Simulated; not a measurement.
**ReO3-type GdBr3: what the numbers say**

Method: PBE+U (U_eff = 6 eV on Gd 4f), scalar-relativistic; collinear spin; PAW, 420 eV, 4×4×4 k-mesh, Gaussian smearing of 0.05 eV; PAW files: the program's generated set soft_2.

The start was a prototype's sites filled with these elements. The Crystallography Open Database lists the compound in space group C2/m, so this is a trial structure. The ideal cubic cell shuts out tilts of the octahedra, which such structures often take.

The relaxed structure (symmetry read at 0.01 Å). Symmetry: Pm-3m, No. 221, cubic system. The conventional cell has a = 5.662 Å, b = 5.662 Å, c = 5.662 Å, α = 90.00°, β = 90.00°, γ = 90.00°. Gd (site symmetry m-3m) has 6 Br at 2.83 Å as nearest neighbours. Around Br (site symmetry 4/mmm) lie 2 Gd at 2.83 Å. (Neighbours are counted to 15 % beyond the shortest distance.)

Results at this level of theory:

- Volume: 45.37 Å³/atom
- Band gap: 2.92 eV
- Smallest direct gap: 3.33 eV (over both spins)
- Magnetic state: ferromagnetic
- Site spin moments: Gd 6.99 μB
- Spin moment of the cell: 7.00 μB
- Bader charges: Gd 1.98; Br -0.66 e
- f electrons (orthogonalised atomic orbitals): Gd 7.05
- Bulk modulus (Birch–Murnaghan): 28 GPa
- Pressure derivative B0′: 4.5
- Shear modulus (Hill): 13.0 GPa
- Young's modulus: 34 GPa
- Poisson's ratio: 0.30
- Elastically stable: yes

Formal charges Gd³⁺, Br⁻ leave Gd³⁺ with an open 4f⁷ shell. A part-filled shell gives a gap only if something splits it: here on each such atom exchange fills one spin channel and leaves the other empty, so the half-filled shell acts almost as a closed one, and the gap is 2.92 eV.

**Question.** What kind of gap is it?

**Answer.** It is indirect: 2.92 eV, against 3.33 eV for the smallest direct gap. Within 0.6 eV of the edges the projected states are 99 % Br 4p at the top of the valence band and 94 % Gd 5d at the bottom of the conduction band. Crossing the gap moves an electron from the anion's filled p shell to the metal's empty orbitals, as in ionic insulators.

**Question.** What moment should the f shell carry?

**Answer.** Hund's first rule gives Gd³⁺ with 7 f electrons 7 unpaired spins, a spin moment of 7 μB; the run has 6.99 μB on Gd (atomic spheres) and 7.05 f electrons on orthogonalised orbitals. The moment is close to the ion's, so in this run the shell is localised and nearly fully polarised.

**Question.** What fixes the bond lengths?

**Answer.** Shannon's ionic radii give a check on the bond lengths: Gd³⁺ with 6 neighbours 0.94 Å + Br⁻ 1.96 Å (six-fold value) = 2.90 Å against a computed mean of 2.83 Å. Sums and bonds agree within 3 %, so ion sizes set the bond lengths.

Bader charges against formal ones: Gd +1.98 (+3), Br −0.66 (−1). The cations give up 66 % of the formal charge; Bader charges stay under formal ones because the anions' density reaches into the cations' basins.

**Question.** How stiff is it, in energy terms?

**Answer.** B0·V0 = 28.3 GPa × 45.39 Å³ = 8.01 eV/atom sets the scale: near the minimum ΔE ≈ ½ B0 V0 x², with x = V/V0 − 1, and a pressure of 0.28 GPa squeezes the volume by about 1 %. At the ends of the curve: x = −5.5 % predicts 12.3 meV/atom and the run gives 13.6; x = +10.0 % predicts 39.7 meV/atom and the run gives 33.4. The lopsidedness is anharmonic: atoms resist being pushed together more than being pulled apart.

For elements this heavy, spin–orbit coupling would shift levels and gaps; it isn't included here. The run wasn't fully tested for a lower electronic state. The program warned that the potential is rough where the density is thin (voids or gaps), so long spacings are poorly fixed. Site moments are of spin, integrated over atomic spheres. The moments were started parallel, and the real magnetic order may be another.

Time and hardware: 9 of the runs behind this (inputs of 4 atoms) needed 6.6 to 35 s of wall time each (median 7.6 s), on 2 threads of Arm Neoverse V2. For example: PBE+U single point (7 runs), 6.6 to 9.3 s each; PBE+U elastic-constant run, 29 s. Launch command: `dft run input.yaml --threads 2 --pin off --max-ram 2662MiB --backend cpu --events-out ev --progress --plain --runs-dir out`. The times give a sense of scale, and aren't a controlled comparison. The hosts were shared, and the program was a development build.
